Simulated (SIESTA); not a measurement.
Si:

```
Si
1.0
     2.53211    0.00000    0.00000
     0.00000    2.53211    0.00000
     0.00000    0.00000    2.53211
Si
1
Cartesian
  1.2661 1.2661 1.2661
```

The cell was built by a generator and needn't be a form met in nature.

```yaml
Program: SIESTA 5.4.2
Task: relaxation of cell and atoms
Functional: PBE
Potentials_or_basis: PseudoDojo 0.4 standard (PBE files)
Basis: SZ (energy shift 0.003 Ry)
Grid_cutoff: 500 Ry
Energy_shift: 0.003 Ry
k_mesh: 10 × 10 × 10
Occupations: fermi-dirac, width 0.05 eV
Spin: no spin polarisation
```

At the start: pressure 18.3 GPa; volume 16.23 Å³/atom.

How do energy, volume and symmetry change on relaxing?

Over 6 steps the energy falls by 145.9 meV/atom and the volume is 19.21 Å³/atom (+18.3 %); space group Pm-3m (No. 221, to 0.05 Å).

The path:
```
step  energy change (eV)  largest force (eV/Å)  pressure (GPa)  volume (Å³)
   1              0.0000                0.0000           18.30        16.23
   2             -0.0566                0.0000           13.59        16.80
   3             -0.1160                0.0000            7.10        17.74
   4             -0.1439                0.0000            1.65        18.80
   5             -0.1402                0.0000           -2.54        19.89
   6             -0.1459                0.0000           -0.09        19.21
```

Final structure:
```
CELL_PARAMETERS angstrom
2.67803 0.00000 0.00000
0.00000 2.67803 0.00000
0.00000 0.00000 2.67803
ATOMIC_POSITIONS crystal
Si 0.50000 0.50000 0.50000
```

Caveat: the basis has no polarisation orbitals; the volume moved by over 15 %; the basis of atomic orbitals isn't converged, which shifts pressures, moduli and gaps.

The PBE cell relaxation behind this took 22 s (wall time) on one thread of AMD EPYC 7R43 (Zen 3). The command was `siesta < Si.fdf > Si.out 2>&1`. The host was shared with other jobs, which can slow a run.
